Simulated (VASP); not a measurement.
# Settings for AsH: zero-field splitting by spin-spin coupling

AsH, molecule in box, 2 atoms in the cell. LDA, spin-spin zero-field splitting; PAW potentials As, H (LDA set). VASP 6.6.1.

Wanted: D within 1 %.

Spin moment (muB): 2.

The series start from PRECFOCK: Accurate; Cutoff (eV): 400; Vacuum (Å): 8. Each series keeps the choices made before it, and each single choice may use up half of a tolerance. Times cover all steps of a run.

## PRECFOCK

| PRECFOCK | D (MHz) | Time (s) |
|---|---|---|
| Accurate | 8214 | 32 |
| Normal | 8214 | 28 |
| Fast | 8176 | 26 |

Chosen: Accurate; no other choice that stays within half of the tolerance saves 30 % of the time.

## Cutoff (eV)

| Cutoff (eV) | D (MHz) | Time (s) |
|---|---|---|
| 300 | 8213 | 17 |
| 350 | 8213 | 24 |
| 400 | 8214 | 32 |
| 450 | 8215 | 28 |
| 520 | 8216 | 31 |
| 700 (reference) | 8216 | 34 |

Chosen: 300, the loosest value from which every tighter one stays within half of the tolerance.

## Vacuum (Å)

| Vacuum (Å) | D (MHz) |
|---|---|
| 6 | 8836 |
| 8 | 8213 |
| 10 | 8076 |
| 12 (reference) | 8033 |

Chosen: 12; the next looser run is off by more than half of the tolerance, so convergence isn't shown beyond this value.

## All choices together

| Input | D (MHz) |
|---|---|
| default cutoff and precision without LASPH, at the starting vacuum (naive) | 8211 |
| chosen settings | 8033 |
| reference settings throughout | 8037 |

The chosen settings stay within the tolerance of the reference run, but the reference itself isn't shown to be converged in: Vacuum (Å).

## The input

INCAR.step1:
```
PREC = Accurate
ENCUT = 300
EDIFF = 1E-6
NELM = 200
ALGO = Normal
ISMEAR = 0
SIGMA = 0.01
LREAL = False
LASPH = True
LMAXMIX = 4
LORBIT = 11
LWAVE = True
LCHARG = False
GGA = CA
VOSKOWN = 1
ISYM = 0
ISPIN = 2
NUPDOWN = 2
MAGMOM = 1 1
NBANDS = 9
IBRION = 2
NSW = 40
EDIFFG = -0.01
```

INCAR.step2:
```
PREC = Accurate
ENCUT = 300
EDIFF = 1E-7
NELM = 200
ALGO = Normal
ISMEAR = 0
SIGMA = 0.01
LREAL = False
LASPH = True
LMAXMIX = 4
LORBIT = 11
LWAVE = False
LCHARG = False
GGA = CA
VOSKOWN = 1
ISYM = 3
ISPIN = 2
NUPDOWN = 2
MAGMOM = 1 1
NBANDS = 9
LDMATRIX = True
ISTART = 1
PRECFOCK = Accurate
```

KPOINTS:
```
k-points
0
Gamma
  1 1 1
```

POSCAR.step1:
```
AsH
1.0
   12.0000000000      0.0000000000      0.0000000000
    0.0000000000     12.3000000000      0.0000000000
    0.0000000000      0.0000000000     14.1300000000
As H
1 1
Direct
    0.5000000000      0.5000000000      0.4458598700
    0.5000000000      0.5000000000      0.5541401300
```

Commands (each step's output is kept before the next begins):
```
cat potpaw_LDA.64/As/POTCAR potpaw_LDA.64/H/POTCAR > POTCAR
cp INCAR.step1 INCAR
cp POSCAR.step1 POSCAR
mpirun -np 4 vasp_std > vasp.out
cp CONTCAR POSCAR
cp INCAR.step2 INCAR
mpirun -np 4 vasp_std > vasp.out
```

Limits: The spin-orbit part of D isn't included, and with heavy atoms it is far larger than this; images across the vacuum add a share that falls as the box grows.

The chosen input took VASP 6.6.1 28 s on 4 cores (Intel Xeon Platinum 8488C (Sapphire Rapids)), a shared host.
